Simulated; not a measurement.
## SiO2 with vanadium replacing Si: Gradients around a point defect

Defect: vanadium replacing Si, cell charge +1, 24 atoms; a supercell of SiO2 (cristobalite type, P4_12_12) built from a COD entry, with the ions relaxed around the defect (PBE).

Space group C2 (No. 5); a = 15.6069, b = 7.0456, c = 7.0456 Å, β = 116.84°.

| site | Wyckoff | site symmetry | x | y | z |
| --- | --- | --- | --- | --- | --- |
| V | 2a | 2 | 0.0000 | 0.3082 | 0.0000 |
| Si2 | 2b | 2 | 0.5000 | 0.3107 | 0.5000 |
| Si3 | 4c | 1 | 0.3693 | 0.0094 | 0.5491 |
| Si4 | 4c | 1 | 0.3733 | 0.4869 | 0.0760 |
| Si5 | 4c | 1 | 0.7500 | 0.6919 | 0.7491 |
| O9 | 4c | 1 | 0.9041 | 0.1704 | 0.9678 |
| O10 | 4c | 1 | 0.4058 | 0.1834 | 0.4553 |
| O11 | 4c | 1 | 0.7800 | 0.5666 | 0.5945 |
| O12 | 4c | 1 | 0.2824 | 0.5491 | 0.1135 |
| O13 | 4c | 1 | 0.6592 | 0.8288 | 0.6091 |
| O14 | 4c | 1 | 0.1560 | 0.8129 | 0.0908 |
| O15 | 4c | 1 | 0.5293 | 0.4436 | 0.7090 |
| O16 | 4c | 1 | 0.5364 | 0.9477 | 0.2226 |

One atom of each set is listed; the run and its k-mesh use a cell of 24 atoms with edges of 8.56, 8.56, 7.05 Å.

Computed with an electronic-structure code: DFT, r2SCAN, plane waves and PAW, scalar-relativistic, 500 eV cutoff, Γ-centred 3×3×3 k-points, Fermi–Dirac smearing 0.01 eV, cell charge +1.

V_zz is the principal component of the electric field gradient with the largest magnitude, η = (V_xx − V_yy)/V_zz and C_Q = eQV_zz/h.

Moments used: Q(51V) = -52.00 mb; Q(17O) = -25.58 mb. A dash for C_Q marks nuclei without such a moment.

The last gradient column comes from a run on the pure host: its own cell of 12 atoms at the same lattice, r2SCAN, 6×6×4 k-points, ions relaxed with PBE. Small differences can come from the two k-meshes. The host run has forces up to 0.3 eV/Å, so its positions are off equilibrium and its gradients hang on them. Its pressure is -4 GPa.

Problem. What gradients do the nuclei at and around the defect feel?

Solution. The run is not spin-polarised.

```tsv
site	atoms alike	distance (Å)	V_zz (10²¹ V/m²)	η	C_Q (MHz)	V_zz (η) in the pure host
V	1	0.00	0.92	0.70	-1.16	Si -0.38 (0.69)
O9	2	1.71	5.83	0.26	-3.60	9.38 (0.18)
O16	2	1.72	6.26	0.20	-3.87	9.38 (0.18)
Si4	2	3.21	2.55	0.22	–	-0.38 (0.69)
Si3	2	3.23	2.71	0.28	–	-0.38 (0.69)
O15	2	3.44	8.83	0.29	-5.46	9.38 (0.18)
O11	2	3.80	9.35	0.19	-5.78	9.38 (0.18)
O13	2	3.87	9.22	0.20	-5.70	9.38 (0.18)
O14	2	4.14	9.17	0.19	-5.67	9.38 (0.18)
O10	2	4.33	9.16	0.25	-5.67	9.38 (0.18)
Si2	1	4.97	-0.78	0.40	–	-0.38 (0.69)
```

The nearest sites are listed, then the nearest (where missing) and the farthest of each element: 11 of 13 sites, with |V_zz| up to 9.29 on the others.

Against the pure host, among the host's own atoms, the gradient tensor moves most on O9 at 1.71 Å, by 3.58 along its most changed direction (V_zz from 9.38 to 5.83); on Si2, the farthest listed (4.97 Å), it moves by 0.40. On Si4 and Si3 the largest value lies along another axis than in the host, so the two V_zz can't be compared directly.

The impurity has 4 O at 1.71–1.72 Å.

The defect repeats with the cell of 24 atoms, so it feels its images. O14 and Si2 lie about as near to a second image as to the first, so V_zz and η there (zeros too) aren't those beside a lone defect. The relaxation keeps the site symmetry 2 of the start, so the impurity can move only along its axis; a start off the site could end lower. A uniform background compensates the cell's charge. At these positions the forces reach 0.4 eV/Å with r2SCAN.

Run times: of two timed runs behind this (inputs of 12 to 24 atoms), the shorter took 56 s of wall time and the longer 1.8 min, on one thread of Arm Neoverse V2. Launch command: `dft run input.yaml --threads 1 --pin off --max-ram 3072MiB --backend cpu --events-out ev --progress --plain --runs-dir out`. The machines were shared, so the times are rough. The program was a development build.
